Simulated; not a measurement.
An ordered 8-atom cell of Be₄Se₃S on the zincblende lattice (I-42m), relaxed with r2SCAN in a plane-wave code: space group I-42m (No. 121), tetragonal; a = 5.089 Å, c = 10.172 Å in the conventional setting, 16.46 Å³ an atom. S is surrounded by 4 Be at 2.13 Å; Be is surrounded by 1 S at 2.13 Å and 3 Se at 2.22–2.24 Å; Se is surrounded by 4 Be at 2.22 Å; Se is surrounded by 4 Be at 2.24 Å. The primitive cell holds 8 atoms in 131.72 Å³. (Calculated; spin-unpolarised; the phase may be known or hypothetical.)

Computed values: HSE06 (4×4×4) gives a least gap of 3.48 eV and a least direct gap of 3.58 eV. r2SCAN's ε∞ is 5.43.

Q: What is the density?

A: The cell holds 1 S, 4 Be, 3 Se: M = 1×32.060 + 4×9.012 + 3×78.971 = 305.02 u in V = 131.72 Å³. ρ = 1.66054 × M/V = 1.66054 × 305.02/131.72 = 3.845 g/cm³, for the static r2SCAN lattice.

Q: At what wavelength does absorption set in by HSE06, excitons left aside?

A: λ = 1239.84 eV nm/E: 356 nm for the least gap, where it needs phonons and is weak, and 346 nm for direct transitions. That lies in the ultraviolet, so by this gap the crystal is transparent to visible light.

Q: What refractive index and reflectivity at normal incidence follow, below the gap and above the phonons?

A: n = √5.43 = 2.330; R = ((n − 1)/(n + 1))² = (1.330/3.330)² = 16.0 % a face.

Spin-orbit coupling is left out.

The meshes of the hybrids are coarse, so their gaps aren't converged to the digits shown.

For a response run the program warns that the ground state's bands aren't all converged, so ε∞ carries an extra error.

Run times: 5 timed runs behind this (inputs of 8 atoms) took 16 s to 1.7 min of wall time each (median 78 s), on 2 threads of AMD EPYC 7R13 (Zen 3), plus one NVIDIA H100 GPU for 2 of the runs. For example: r2SCAN relaxation, 28 s on 2 threads; HSE06 single point, 80 s on one NVIDIA H100 GPU, with 2 threads. This isn't a like-for-like benchmark. The hosts were shared, so the times are rough. The program was a development build.
